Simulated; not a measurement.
**Magnetic orders of Fe₃Co**

Method: DFT PBE, scalar-relativistic, plane waves, PAW.

```xyz
4
Lattice="0.0000 2.8477 2.8477 2.8477 0.0000 2.8477 2.8477 2.8477 0.0000" Properties=species:S:1:pos:R:3 pbc="T T T"
Fe    1.4238    1.4238    1.4238
Fe    4.2715    4.2715    4.2715
Fe    2.8477    2.8477    2.8477
Co    0.0000    0.0000    0.0000
```

- plane-wave cutoff: 420 eV
- Γ-centred k-mesh: 12×12×12
- occupation rule: Gaussian smearing, 0.1 eV
- list of starting moments (μB, in atom order): 3 3 3 2
- check for lower electronic states after the SCF: off

Each order was relaxed in cell and atoms. Site moments are spin moments in atom-centred spheres that scale with the neighbour distance. The states are those that the runs reached from these starts; a lower one can exist. No antiferromagnetic start is among these.

Problem. Order the starts by the energy of the state that they reach, lowest first.
A. ferromagnetic
B. no spin

Solution. A (0.00 meV/atom), B (516 meV/atom).

```
        start ends energy above lowest (meV/atom) site moments (μB) gap on mesh (eV) volume (Å³/atom)
      no spin non-magnetic                             516                     none over 0.05             metal             10.50
ferromagnetic ferromagnetic                            0.00  Fe +2.65 (×2), Fe +2.39, Co +1.83             metal             11.55
```

Cost: 2 runs of about 1.1 core-minutes in all, on Arm Neoverse V2 (shared hosts).